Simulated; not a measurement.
# C: a trial structure relaxed

The task: take a trial cell of C to zero force and stress.

Computed with an electronic-structure code (DFT PBE, scalar-relativistic, plane waves, PAW, unless a step's input says otherwise).

### Step 1. The system as given

Symmetry: I4/mmm, No. 139, tetragonal system. Conventional cell: a = 2.213 Å, b = 2.213 Å, c = 3.484 Å, α = 90.00°, β = 90.00°, γ = 90.00°. C (site symmetry 4mm) is surrounded by 5 C at 1.49 to 1.59 Å.

Coordinates:

```
CELL_PARAMETERS angstrom
-1.10628 1.10628 1.74214
1.10628 -1.10628 1.74214
1.10628 1.10628 -1.74214
ATOMIC_POSITIONS crystal
C 0.78650 0.78650 0.00000
C 0.21350 0.21350 0.00000
```

A structure generator made this guess: 5-connected net of one element (I4/mmm, No. 139). Lengths come from tabulated atomic sizes and are only a guess.

### Step 2. A first look at the guess

File input.yaml:

```yaml
crystal:
  lattice:
    - [-1.10627757, 1.10627757, 1.74213745]
    - [1.10627757, -1.10627757, 1.74213745]
    - [1.10627757, 1.10627757, -1.74213745]
  atoms:
    - { symbol: C, position: [0.78650001, 0.78650001, 0.0] }
    - { symbol: C, position: [0.21349999, 0.21349999, 0.0] }
basis:
  ecutwfc: 420
kpoints:
  mp_grid: { grid: [10, 10, 10] }
hamiltonian:
  xc: pbe
scf:
  occupations: { method: gaussian, width: 0.1 }
  lower_state_search: "off"
output:
  forces: true
  stress: true
  eigenvalues: true
```

Run with:

```sh
$ dft run input.yaml --threads 1 --pin off --max-ram 2560MiB --backend cpu --events-out ev --progress --plain --runs-dir out
```

What it wrote, shortened:

```text
Warning: RAYON_NUM_THREADS=1 ignored (pool sized by the plan → 1); use --threads N
[...]
Pseudopotentials: kind: paw
Pseudopotential: C, paw, valence charge 4, recommended cutoff 420 eV (normal), C.paw
Functional definition: PBE
[...]
Crystal: 2 atoms, lattice volume = 8.528 Å³
Basis set: ecut = 420 eV, 169 PW (Γ), exchange–correlation on 32×32×32 points (8 copies of the dense FFT grid, shifted against one another)
Bands: 8, of which v1, the nominal top of the filled ones, is band 4 counted from 1 (3 counted from 0)
Symmetry: 16 space group operations
Space group: I4/mmm (ITA 139), of the structure as read, at distance tolerance 2.0e-5 Å
k-points: 102 of 1000
[...]
SCF iter   1: F=—  HF=-496.084131 eV  |F-HF|=—  |Δ(HF+E_count)|=         —  Δρ=2.05e-2  dr2=1.88e-2  ethr=1.77e-3  ⟨swp⟩=4.6  Hψ=5279  notcnv=0
[...]
SCF iter   6: F=-496.077513 eV  HF=-496.077513 eV  |F-HF|=2.22e-12  |Δ(HF+E_count)|=  2.70e-10  Δρ=5.07e-7  dr2=6.93e-12  ethr=3.17e-11  ⟨swp⟩=1.4  Hψ=2771  notcnv=0
[...]
SCF converged after 6 iterations
Free energy (F): -496.077513 eV
[...]
E sigma→0 (E₀):  -496.076272 eV
Entropy (-TS):   -0.002482 eV (-1.241 meV/atom)
Fermi energy:    19.853057 eV
[...]
--- Forces (eV/Å), atoms counted from 1 ---
  atom   1  C      0.00000000     0.00000000     3.38313410
  atom   2  C      0.00000000    -0.00000000    -3.38313410
[...]
--- Stress (GPa, compression-positive) ---
      152.734057      -0.000000       0.000000
       -0.000000     152.734057       0.000000
        0.000000       0.000000     189.523044
  P = ⅓ Tr σ = 164.9971 GPa (1649.971 kbar)
--- Band table (eV; the first three rows and the last of 102) ---
  k-point 0: bands = ["-6.3509", "18.5246", "18.5246", "19.7238", "27.8578", "31.4288", "31.4288", "36.5894"]
[...]
```

Wall time 0.82 s (1 thread of Arm Neoverse V1, shared host); peak memory 0.24 GiB.

The probe gives pressure 165.0 GPa, largest force 3.38 eV/Å, gap on this mesh none (metal). A guess like this is first relaxed loosely on the coarse mesh.

### Step 3. Spin check on a coarse mesh

Changes to input.yaml since step 2:

```diff
@@ -6,4 +6,4 @@
   atoms:
-    - { symbol: C, position: [0.78650001, 0.78650001, 0.0] }
-    - { symbol: C, position: [0.21349999, 0.21349999, 0.0] }
+    - { symbol: C, position: [0.78650001, 0.78650001, 0.0], spin: 1.0 }
+    - { symbol: C, position: [0.21349999, 0.21349999, 0.0], spin: 1.0 }
 basis:
@@ -21 +21,4 @@
   eigenvalues: true
+  populations: true
+magnetization:
+  spin_polarized: true
```

Run with:

```sh
$ dft run input.yaml --threads 1 --pin off --max-ram 2560MiB --backend cpu --events-out ev --progress --plain --runs-dir out
```

What it wrote, shortened:

```text
[...]
SCF converged after 14 iterations
Magnetization: -0.0000 μB (4.0000 up, 4.0000 down)
Absolute magnetization: 0.0000 μB (∫|ρ↑−ρ↓|, with the PAW one-centre terms)
Spin contamination: 0.0000 ħ² per cell (⟨S²⟩ above its minimum at these occupations)
Per-site moments (μB) at R_I (Å): [(-7.481868020363566e-8, 0.6137114414534821), (-7.481868020817298e-8, 0.6137114414534821)]
Free energy (F): -496.077513 eV
[...]
E sigma→0 (E₀):  -496.076272 eV
Entropy (-TS):   -0.002482 eV (-1.241 meV/atom)
Fermi energy:    19.853058 eV
[...]
--- Forces (eV/Å), atoms counted from 1 ---
  atom   1  C      0.00000000    -0.00000000     3.38313256
  atom   2  C      0.00000000    -0.00000000    -3.38313256
[...]
--- Stress (GPa, compression-positive) ---
      152.734076      -0.000000       0.000000
       -0.000000     152.734076       0.000000
       -0.000000      -0.000000     189.523047
  P = ⅓ Tr σ = 164.9971 GPa (1649.971 kbar)
--- Band table (eV; the first three rows and the last of 204) ---
  k-point 0 ↑: bands = ["-6.3509", "18.5246", "18.5246", "19.7238", "27.8578", "31.4288", "31.4288", "36.5894", "37.9555"]
[...]
--- Löwdin populations: 2 sites ---
  site symbol       q [e]    m [muB]
     0      C      3.9842    -0.0000
     1      C      3.9842    -0.0000
  spilling = 0.003950 (of n_electrons = 8.000000)
```

It took 3.2 s on 1 thread of Arm Neoverse V1, shared host; peak memory 0.23 GiB.

Site by site:

```
atom  Löwdin electrons
  C1              3.98
  C2              3.98
```

The same cell is solved with trial moments on C. The largest site moment that stays is 0.00 μB and the cell's total 0.00 μB. The workflow keeps spin only above 0.25 μB on a site, so the next run goes without spin.

### Step 4. Coarse relaxation

File input.yaml:

```yaml
crystal:
  lattice:
    - [-1.10627757, 1.10627757, 1.74213745]
    - [1.10627757, -1.10627757, 1.74213745]
    - [1.10627757, 1.10627757, -1.74213745]
  atoms:
    - { symbol: C, position: [0.78650001, 0.78650001, 0.0] }
    - { symbol: C, position: [0.21349999, 0.21349999, 0.0] }
basis:
  ecutwfc: 420
kpoints:
  mp_grid: { grid: [10, 10, 10] }
hamiltonian:
  xc: pbe
scf:
  occupations: { method: gaussian, width: 0.1 }
  lower_state_search: "off"
output:
  forces: true
  stress: true
  eigenvalues: true
relax:
  adjacent_minimum: "off"
  f_tol: 0.04
  max_steps: 70
  cell: { stress_tol: 0.4 }
```

Run with:

```sh
$ dft run input.yaml --threads 1 --pin off --max-ram 2560MiB --backend cpu --events-out ev --progress --plain --runs-dir out
```

What it wrote:

```text
Warning: RAYON_NUM_THREADS=1 ignored (pool sized by the plan → 1); use --threads N
Engine: dft, aarch64-unknown-linux-gnu
[... 3 set-up lines as earlier in the session ...]
  parameter kappa = 0.804
  parameter beta = 0.06672455060314922
  exchange = pbe_x(kappa = kappa, mu = beta*pi^2/3)
  correlation = pbe_c(beta = beta)
Crystal: 2 atoms, lattice volume = 8.528 Å³
Basis set: ecut = 420 eV, 169 PW (Γ), exchange–correlation on 32×32×32 points (8 copies of the dense FFT grid, shifted against one another)
Bands: 8, of which v1, the nominal top of the filled ones, is band 4 counted from 1 (3 counted from 0)
[... 2 set-up lines as earlier in the session ...]
k-points: 102 of 1000
Non-local potential: C, projectors of the file, l = 0: 2, l = 1: 2, l = 2: 1
PAW form: soft (Blöchl's): semilocal exchange-correlation on the pseudo side does not see the compensation charge
PAW one-centre angular grid: C, 110 points (default); XC on 64 Gauss nodes
Initial density: superposition of atomic densities (neutral atoms: chi_scale 0, normalization atom), corrected by the library's trained network
Initial wavefunctions: pseudopotential atomic-orbital guess
Functional: x = pbe(κ = 0.804, μ = 0.2195149727645171), c = pbe(β = 0.06672455060314922)
SCF iter   1: F=—  HF=-496.084131 eV  |F-HF|=—  |Δ(HF+E_count)|=         —  Δρ=2.05e-2  dr2=1.88e-2  ethr=1.77e-3  ⟨swp⟩=4.6  Hψ=5279  notcnv=0
preconditioner: auto → none  [metal: Δε(μ)=0.043 eV  Ē_g=21.345 eV  σ=0.100 eV  W_gap=0.24  n_scr=0 (ndim 8)  ℏωp=36.0 eV  f_vac=0.000  D(μ)=0.49/eV (n_scr^D=0)]
SCF iter   2: F=—  HF=-496.077942 eV  |F-HF|=—  |Δ(HF+E_count)|=   6.19e-3  Δρ=7.40e-3  dr2=2.01e-3  ethr=2.35e-4  ⟨swp⟩=1.0  Hψ=1632  notcnv=0
SCF iter   3: F=—  HF=-496.077504 eV  |F-HF|=—  |Δ(HF+E_count)|=   4.38e-4  Δρ=8.47e-4  dr2=1.53e-5  ethr=2.51e-5  ⟨swp⟩=2.1  Hψ=1128  notcnv=0
SCF iter   4: F=—  HF=-496.077513 eV  |F-HF|=—  |Δ(HF+E_count)|=   9.12e-6  Δρ=4.36e-5  dr2=8.27e-8  ethr=1.91e-7  ⟨swp⟩=1.5  Hψ=952  notcnv=0
iter 5 did not close the SCF: its close was put off for the readings that it lacked (scf_convergence_deferred on its scf_iter line)
SCF iter   5: F=-496.077513 eV  HF=-496.077513 eV  |F-HF|=5.09e-10  |Δ(HF+E_count)|=   1.54e-8  Δρ=7.99e-6  dr2=2.54e-9  ethr=1.03e-9  ⟨swp⟩=2.4  Hψ=1187  notcnv=0
SCF iter   6: F=-496.077513 eV  HF=-496.077513 eV  |F-HF|=2.22e-12  |Δ(HF+E_count)|=  2.70e-10  Δρ=5.07e-7  dr2=6.93e-12  ethr=3.17e-11  ⟨swp⟩=1.4  Hψ=2771  notcnv=0
SCF 1 converged in 6 iterations: F = -496.077513 eV  dr2 = 6.93e-12
relax step   1: F+E_penalty+E_count = -496.07751320 eV  Δ(F+E_penalty+E_count) = +0.000e0 eV  max|allowed force component| = 3.383e0 eV/Å  Δτ_max = 0.0000 Å  P = +164.997 GPa  Ω = 8.528 Å³  (6 SCF iters, dr2 threshold 1.00e-7 eV, accepted)
Crystal: 2 atoms, lattice volume = 9.394 Å³
Basis set: ecut = 420 eV, 179 PW (Γ), exchange–correlation on 32×32×32 points (8 copies of the dense FFT grid, shifted against one another)
Initial density: handed on by an earlier stage of this run
Initial wavefunctions: those handed on with the density
iter 1 solved again at ethr=3.00e-4 eV; its pass at ethr=3.10e-3 eV (dr2=2.40e-2 eV) is discarded
SCF iter   1: F=—  HF=-496.943843 eV  |F-HF|=—  |Δ(HF+E_count)|=         —  Δρ=1.97e-2  dr2=2.37e-2  ethr=3.00e-4  ⟨swp⟩=1.0  Hψ=6796  notcnv=0
preconditioner: auto → none  [metal: Δε(μ)=0.094 eV  Ē_g=19.909 eV  σ=0.100 eV  W_gap=0.44  n_scr=0 (ndim 8)  ℏωp=34.3 eV  f_vac=0.000  D(μ)=0.51/eV (n_scr^D=0)]
SCF iter   2: F=—  HF=-496.940198 eV  |F-HF|=—  |Δ(HF+E_count)|=   3.64e-3  Δρ=8.52e-3  dr2=4.37e-3  ethr=2.96e-4  ⟨swp⟩=1.5  Hψ=870  notcnv=0
SCF iter   3: F=—  HF=-496.939903 eV  |F-HF|=—  |Δ(HF+E_count)|=   2.95e-4  Δρ=6.28e-4  dr2=1.55e-5  ethr=5.46e-5  ⟨swp⟩=2.0  Hψ=1224  notcnv=0
SCF iter   4: F=—  HF=-496.939919 eV  |F-HF|=—  |Δ(HF+E_count)|=   1.64e-5  Δρ=8.49e-5  dr2=2.86e-7  ethr=1.93e-7  ⟨swp⟩=2.2  Hψ=1239  notcnv=0
iter 5 did not close the SCF: its close was put off for the readings that it lacked (scf_convergence_deferred on its scf_iter line)
SCF iter   5: F=-496.939919 eV  HF=-496.939919 eV  |F-HF|=4.48e-10  |Δ(HF+E_count)|=   1.73e-8  Δρ=7.34e-6  dr2=2.07e-9  ethr=3.57e-9  ⟨swp⟩=2.6  Hψ=1210  notcnv=0
SCF iter   6: F=-496.939919 eV  HF=-496.939919 eV  |F-HF|=2.11e-11  |Δ(HF+E_count)|=  7.77e-10  Δρ=7.23e-7  dr2=1.09e-11  ethr=2.59e-11  ⟨swp⟩=1.4  Hψ=2670  notcnv=0
SCF 2 converged in 6 iterations: F = -496.939919 eV  dr2 = 1.09e-11
relax step   2: F+E_penalty+E_count = -496.93991918 eV  Δ(F+E_penalty+E_count) = -8.624e-1 eV  max|allowed force component| = 3.240e0 eV/Å  Δτ_max = 0.0231 Å  P = +91.329 GPa  Ω = 9.394 Å³  energy of the carried Pulay correction = -6.247e-3 eV  (6 SCF iters, dr2 threshold 2.00e-7 eV, accepted)
Crystal: 2 atoms, lattice volume = 10.223 Å³
Basis set: ecut = 420 eV, 195 PW (Γ), exchange–correlation on 32×32×32 points (8 copies of the dense FFT grid, shifted against one another)
iter 1 solved again at ethr=1.83e-4 eV; its pass at ethr=3.10e-3 eV (dr2=1.46e-2 eV) is discarded
SCF iter   1: F=—  HF=-497.556743 eV  |F-HF|=—  |Δ(HF+E_count)|=         —  Δρ=1.62e-2  dr2=1.45e-2  ethr=1.83e-4  ⟨swp⟩=1.0  Hψ=6789  notcnv=0
preconditioner: auto → none  [metal: Δε(μ)=0.087 eV  Ē_g=18.788 eV  σ=0.100 eV  W_gap=0.40  n_scr=0 (ndim 8)  ℏωp=32.8 eV  f_vac=0.000  D(μ)=0.48/eV (n_scr^D=0)]
SCF iter   2: F=—  HF=-497.555058 eV  |F-HF|=—  |Δ(HF+E_count)|=   1.69e-3  Δρ=7.34e-3  dr2=2.72e-3  ethr=1.81e-4  ⟨swp⟩=1.0  Hψ=816  notcnv=0
SCF iter   3: F=—  HF=-497.555128 eV  |F-HF|=—  |Δ(HF+E_count)|=   7.01e-5  Δρ=5.42e-4  dr2=9.65e-6  ethr=3.41e-5  ⟨swp⟩=2.0  Hψ=1224  notcnv=0
SCF iter   4: F=—  HF=-497.555133 eV  |F-HF|=—  |Δ(HF+E_count)|=   5.40e-6  Δρ=5.30e-5  dr2=1.12e-7  ethr=1.21e-7  ⟨swp⟩=2.4  Hψ=1200  notcnv=0
iter 5 did not close the SCF: its close was put off for the readings that it lacked (scf_convergence_deferred on its scf_iter line)
SCF iter   5: F=-497.555133 eV  HF=-497.555133 eV  |F-HF|=6.96e-11  |Δ(HF+E_count)|=   4.91e-8  Δρ=2.99e-6  dr2=5.13e-10  ethr=1.40e-9  ⟨swp⟩=2.2  Hψ=1181  notcnv=0
SCF iter   6: F=-497.555133 eV  HF=-497.555133 eV  |F-HF|=2.12e-11  |Δ(HF+E_count)|=  1.73e-10  Δρ=5.58e-7  dr2=8.47e-12  ethr=6.41e-12  ⟨swp⟩=1.0  Hψ=2490  notcnv=0
SCF 3 converged in 6 iterations: F = -497.555133 eV  dr2 = 8.47e-12
relax step   3: F+E_penalty+E_count = -497.55513343 eV  Δ(F+E_penalty+E_count) = -6.152e-1 eV  max|allowed force component| = 1.711e0 eV/Å  Δτ_max = 0.0432 Å  P = +44.681 GPa  Ω = 10.223 Å³  energy of the carried Pulay correction = -1.169e-2 eV  (6 SCF iters, dr2 threshold 2.00e-7 eV, accepted)
[... from here on, the SCF cycles and remarks between the steps are left out ...]
relax step   4: F+E_penalty+E_count = -497.80453489 eV  Δ(F+E_penalty+E_count) = -2.494e-1 eV  max|allowed force component| = 3.475e-1 eV/Å  Δτ_max = 0.0389 Å  P = +21.526 GPa  Ω = 10.791 Å³  energy of the carried Pulay correction = -1.516e-2 eV  (6 SCF iters, dr2 threshold 2.00e-7 eV, accepted)
relax step   5: F+E_penalty+E_count = -497.83135914 eV  Δ(F+E_penalty+E_count) = -2.682e-2 eV  max|allowed force component| = 5.144e-1 eV/Å  Δτ_max = 0.0052 Å  P = +8.955 GPa  Ω = 11.084 Å³  energy of the carried Pulay correction = -1.686e-2 eV  (6 SCF iters, dr2 threshold 2.00e-7 eV, accepted)
relax step   6: F+E_penalty+E_count = -497.83736318 eV  Δ(F+E_penalty+E_count) = -6.004e-3 eV  max|allowed force component| = 2.766e-1 eV/Å  Δτ_max = 0.0088 Å  P = -1.621 GPa  Ω = 11.310 Å³  energy of the carried Pulay correction = -1.815e-2 eV  (6 SCF iters, dr2 threshold 2.00e-7 eV, accepted)
relax step   7: F+E_penalty+E_count = -497.83876777 eV  Δ(F+E_penalty+E_count) = -1.405e-3 eV  max|allowed force component| = 4.267e-2 eV/Å  Δτ_max = 0.0040 Å  P = -0.132 GPa  Ω = 11.295 Å³  energy of the carried Pulay correction = -1.806e-2 eV  (6 SCF iters, dr2 threshold 2.00e-7 eV, accepted)
relax step   8: F+E_penalty+E_count = -497.83882846 eV  Δ(F+E_penalty+E_count) = -6.069e-5 eV  max|allowed force component| = 4.873e-2 eV/Å  Δτ_max = 0.0001 Å  P = -0.023 GPa  Ω = 11.289 Å³  energy of the carried Pulay correction = -1.803e-2 eV  (6 SCF iters, dr2 threshold 2.00e-7 eV, accepted)
relax step   9: F+E_penalty+E_count = -497.83889641 eV  Δ(F+E_penalty+E_count) = -6.795e-5 eV  max|allowed force component| = 1.669e-4 eV/Å  Δτ_max = 0.0007 Å  P = -0.009 GPa  Ω = 11.286 Å³  energy of the carried Pulay correction = -1.802e-2 eV  (6 SCF iters, dr2 threshold 2.00e-7 eV, accepted)
relax step  10: F+E_penalty+E_count = -497.91067428 eV  Δ(F+E_penalty+E_count) = -7.178e-2 eV  max|allowed force component| = 2.053e-2 eV/Å  Δτ_max = 0.0000 Å  P = +6.191 GPa  Ω = 11.286 Å³  stress off target by 8.17e0 GPa  SCF on the basis re-selected at this cell (its energy is not comparable with the rows above)  (6 SCF iters)
relax step  11: F+E_penalty+E_count = -497.91335896 eV  Δ(F+E_penalty+E_count) = -2.685e-3 eV  max|allowed force component| = 1.505e-3 eV/Å  Δτ_max = 0.0014 Å  P = +0.694 GPa  Ω = 11.455 Å³  energy of the carried Pulay correction = -1.070e-3 eV  (6 SCF iters, dr2 threshold 2.00e-7 eV, accepted)
relax step  12: F+E_penalty+E_count = -497.91325121 eV  Δ(F+E_penalty+E_count) = +1.078e-4 eV  max|allowed force component| = 1.886e-4 eV/Å  Δτ_max = 0.0002 Å  P = -0.025 GPa  Ω = 11.479 Å³  energy of the carried Pulay correction = -1.227e-3 eV  (6 SCF iters, dr2 threshold 2.00e-7 eV, accepted)
iter 1 solved again at ethr=3.01e-8 eV; its pass at ethr=3.10e-3 eV (dr2=2.41e-6 eV) is discarded
SCF iter   1: F=—  HF=-497.914520 eV  |F-HF|=—  |Δ(HF+E_count)|=         —  Δρ=1.38e-4  dr2=3.17e-7  ethr=3.01e-8  ⟨swp⟩=3.3  Hψ=7758  notcnv=0
preconditioner: auto → none  [metal: Δε(μ)=0.033 eV  Ē_g=17.232 eV  σ=0.100 eV  W_gap=0.18  n_scr=0 (ndim 8)  ℏωp=31.0 eV  f_vac=0.000  D(μ)=0.38/eV (n_scr^D=0)]
SCF iter   2: F=—  HF=-497.914520 eV  |F-HF|=—  |Δ(HF+E_count)|=   2.11e-7  Δρ=6.89e-5  dr2=7.10e-8  ethr=3.96e-9  ⟨swp⟩=1.9  Hψ=1117  notcnv=0
iter 3 did not close the SCF: its close was put off for the readings that it lacked (scf_convergence_deferred on its scf_iter line)
SCF iter   3: F=-497.914520 eV  HF=-497.914520 eV  |F-HF|=5.20e-10  |Δ(HF+E_count)|=   1.62e-7  Δρ=3.77e-6  dr2=2.90e-10  ethr=8.88e-10  ⟨swp⟩=2.5  Hψ=1229  notcnv=0
iter 4 did not close the SCF: its close was put off for the readings that it lacked (scf_convergence_deferred on its scf_iter line)
SCF iter   4: F=-497.914520 eV  HF=-497.914520 eV  |F-HF|=5.68e-13  |Δ(HF+E_count)|=  5.39e-10  Δρ=1.03e-7  dr2=2.98e-13  ethr=3.63e-12  ⟨swp⟩=2.6  Hψ=1237  notcnv=0
iter 5 did not close the SCF: its close was put off for the readings that it lacked (scf_convergence_deferred on its scf_iter line)
SCF iter   5: F=-497.914520 eV  HF=-497.914520 eV  |F-HF|=1.14e-13  |Δ(HF+E_count)|=  3.41e-13  Δρ=1.23e-8  dr2=7.29e-15  ethr=1.00e-12  ⟨swp⟩=1.0  Hψ=816  notcnv=0
iter 6 did not close the SCF: its close was put off for the readings that it lacked (scf_convergence_deferred on its scf_iter line)
SCF iter   6: F=-497.914520 eV  HF=-497.914520 eV  |F-HF|=1.71e-13  |Δ(HF+E_count)|=  5.68e-14  Δρ=1.55e-9  dr2=2.01e-16  ethr=1.00e-12  ⟨swp⟩=1.0  Hψ=816  notcnv=0
SCF iter   7: F=-497.914520 eV  HF=-497.914520 eV  |F-HF|=1.14e-13  |Δ(HF+E_count)|=  5.68e-14  Δρ=2.43e-10  dr2=1.64e-18  ethr=1.00e-12  ⟨swp⟩=1.0  Hψ=2040  notcnv=0
SCF 13 converged in 7 iterations: F = -497.914520 eV  dr2 = 1.64e-18
relax step  13: F+E_penalty+E_count = -497.91452024 eV  Δ(F+E_penalty+E_count) = -1.269e-3 eV  max|allowed force component| = 8.562e-4 eV/Å  Δτ_max = 0.0000 Å  P = -0.037 GPa  Ω = 11.479 Å³  stress off target by 7.93e-2 GPa  SCF on the basis re-selected at this cell (its energy is not comparable with the rows above)  (7 SCF iters)
basis re-selected at this cell: Δ(F+E_penalty+E_count) = -1.269e-3 eV, ΔP = -0.013 GPa vs the last step (what re-selecting the basis moved, of the pressure what is left beyond the Pulay correction that the steps carried, after the strain that the cell walked since its last selection, with what the two solves' SCF thresholds leave and, on support functions, any second-order correction that the steps lacked; it is no measure of the basis error at this ecutwfc). This SCF's stress stands 7.93e-2 GPa from its target on what of the cell is left free (relax.cell.stress_tol is 4.00e-1 GPa) and its largest allowed force component is 8.56e-4 eV/Å (relax.f_tol is 4.00e-2 eV/Å): within both
SCF converged after 7 iterations
Free energy (F): -497.914520 eV
Harris-Foulkes:  -497.914520 eV  (|F-HF|=1.14e-13)
Internal energy: -497.912639 eV  (E = F + TS)
E sigma→0 (E₀):  -497.913580 eV
Entropy (-TS):   -0.001881 eV (-0.941 meV/atom)
Fermi energy:    13.645970 eV
--- Per-component energies (eV) ---
  E_band       = 39.734327
  E_kinetic    = 176.877974
  E_local      = -95.205199  (includes V_loc(G=0)·N_el)
  E_nonlocal   = 53.735648
  E_hartree    = 17.600462
  E_xc         = -95.985791
  E_vxc        = -119.111443  (∫ρ·V_xc dr)
  E_paw        = -197.214042  (= ΣΔE_a)
  E_vpaw       = -11.763588  (= ΣTr[D̂ρ^β])
  E_aug_tail   = 0.000010  (compensation charges beyond the density's cutoff)
  E_ewald      = -357.721702
  E_smearing   = -0.001881  (= −TS)
  E_closure    = 0.000000  (closes the sum)
  Σ components = -497.914520   (vs F -497.914520, Δ=0.00e0)
--- Forces (eV/Å), atoms counted from 1 ---
  atom   1  C     -0.00000000     0.00000000    -0.00085619
  atom   2  C      0.00000000     0.00000000     0.00085619
  max |Σ_I F_I| component: 3.82e-17 eV/Å
--- Stress (GPa, compression-positive) ---
       -0.016306      -0.000000       0.000000
       -0.000000      -0.016306      -0.000000
        0.000000       0.000000      -0.079341
  P = ⅓ Tr σ = -0.0373 GPa (-0.373 kbar)
--- Band table (eV; the first three rows and the last of 102) ---
  k-point 0: bands = ["-7.9916", "11.4235", "13.6315", "13.6315", "19.9737", "20.8663", "20.8663", "23.2868"]
  k-point 1: bands = ["-7.5579", "10.8334", "12.6538", "12.8823", "20.2944", "20.5031", "21.0748", "23.6745"]
  k-point 2: bands = ["-6.2635", "9.4601", "10.6558", "11.5580", "18.3042", "18.9272", "23.0745", "25.0262"]
  k-point 101: bands = ["-1.7072", "-0.4392", "9.7308", "9.7308", "17.1566", "24.3360", "27.3260", "27.3260"]
--- Relaxed structure (11 steps of the walk, 11 accepted, 2 SCFs on fresh bases) ---
  F+E_penalty+E_count = -497.91452024 eV   max|allowed force component| = 8.562e-4 eV/Å   (the final SCF, on the basis selected at the relaxed cell)
  cell:  # Å, volume = 11.4786 Å³
    - [-1.181556860028537, 1.181556860028537, 2.055518160783025]
    - [1.181556860028537, -1.181556860028537, 2.055518160783025]
    - [1.181556860028537, 1.181556860028537, -2.055518160783025]
  atoms:
    - { symbol: C, position: [0.8171315344751788, 0.8171315344751788, -6.760319418232994e-35] }
    - { symbol: C, position: [0.18286846552482108, 0.18286846552482108, -1.4921075867413816e-35] }
```

Wall time 12 s (1 thread of Arm Neoverse V1, shared host); peak memory 0.26 GiB.

Step by step:

```csv
step,E - E(step 1) (eV/cell),largest force component (eV/Å),pressure (GPa),volume (Å³)
1,0.0000,3.3831,165.00,8.53
2,-0.8624,3.2402,91.33,9.39
3,-1.4776,1.7114,44.68,10.22
4,-1.7270,0.3475,21.53,10.79
5,-1.7538,0.5144,8.96,11.08
6,-1.7598,0.2766,-1.62,11.31
7,-1.7613,0.0427,-0.13,11.29
8,-1.7613,0.0487,-0.02,11.29
9,-1.7614,0.0002,-0.01,11.29
10,-1.8332,0.0205,6.19,11.29
11,-1.8358,0.0015,0.69,11.46
12,-1.8357,0.0002,-0.02,11.48
13,-1.8370,0.0009,-0.04,11.48
```

Step 1 is the start. Steps 10, 13 each repeat the geometry before them on a plane-wave basis chosen anew, so the energy can jump there without any move.

Lengths and angles in the start's conventional setting:

|  | before | after | change |
| --- | --- | --- | --- |
| a (Å) | 2.213 | 2.363 | +6.8 % |
| b (Å) | 2.213 | 2.363 | +6.8 % |
| c (Å) | 3.484 | 4.111 | +18.0 % |
| volume (Å³/atom) | 4.26 | 5.74 | +34.6 % |
| shortest distance (Å) | 1.488 | 1.504 | +1.1 % |
| space group (0.01 Å) | I4/mmm | I4/mmm | same |

Forces and stress were held to the start's 16 operations: a distortion of lower symmetry was not tested.

[end of part 1 of 2]
